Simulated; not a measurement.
Level of theory: DFT PBE, scalar-relativistic, plane waves, PAW. Plane waves to 420 eV, a 10×10×8 mesh through Γ for the 5-atom cell and 0.10 eV Gaussian smearing; no spin polarisation.

Energies over the elements count from the elements' standard structures at the same level, with no fitted energy shifts.

**Question.** Find a candidate monoclinic metal with formula Y₂C₃, with a formation energy near −0.26 eV/atom and a density near 5.03 g/cm³, in a cell of 5 atoms.

**Answer.** Y₂C₃, space group C2/m (No. 12). Y is surrounded by 6 C at 2.43–2.68 Å and 1 C at 2.96 Å; around C on a site of symmetry m lie 1 C at 1.37 Å and 5 Y at 2.48–2.68 Å; around C on a site of symmetry 2/m lie 2 C at 1.37 Å and 2 Y at 2.43 Å.

```yaml
crystal:
  lattice:
    - [2.62935, -2.59754, 0.00000]
    - [2.62935, 2.59754, 0.00000]
    - [-1.21624, 0.00000, 5.16537]
  atoms:
    - { symbol: Y, position: [0.20408, 0.20408, 0.79179] }
    - { symbol: Y, position: [0.79592, 0.79592, 0.20821] }
    - { symbol: C, position: [0.68324, 0.68324, 0.72892] }
    - { symbol: C, position: [0.31676, 0.31676, 0.27108] }
    - { symbol: C, position: [0.50000, 0.50000, 0.50000] }
```

The volume per atom is 14.11 Å³, the density is 5.03 g/cm³ and the formation energy is −0.26 eV/atom. The gap on the 10×10×8 mesh of the 5-atom cell is 0 eV (a metal).

It was reached by relaxing an invented guess, and it needn't be the stable form of this composition. The answer needn't be unique; the calculation gave this one.

The reference form of C is held partly by dispersion forces, which this level lacks. A later test with randomly moved atoms came back to the same energy, though modes that don't fit the test's cell weren't probed.

Wall-clock times with 5 atoms in the input, where recorded: PBE single point (3 runs), 2.8 to 15 s each; PBE cell relaxation (2 runs), 27 s to 1.9 min each. They ran on one thread of Arm Neoverse V2. Launch command: `dft run input.yaml --threads 1 --pin off --max-ram 2560MiB --backend cpu --events-out ev --progress --plain --runs-dir out`. Each time covers all that its run computed. The hosts were shared with other jobs. The program was a development build.
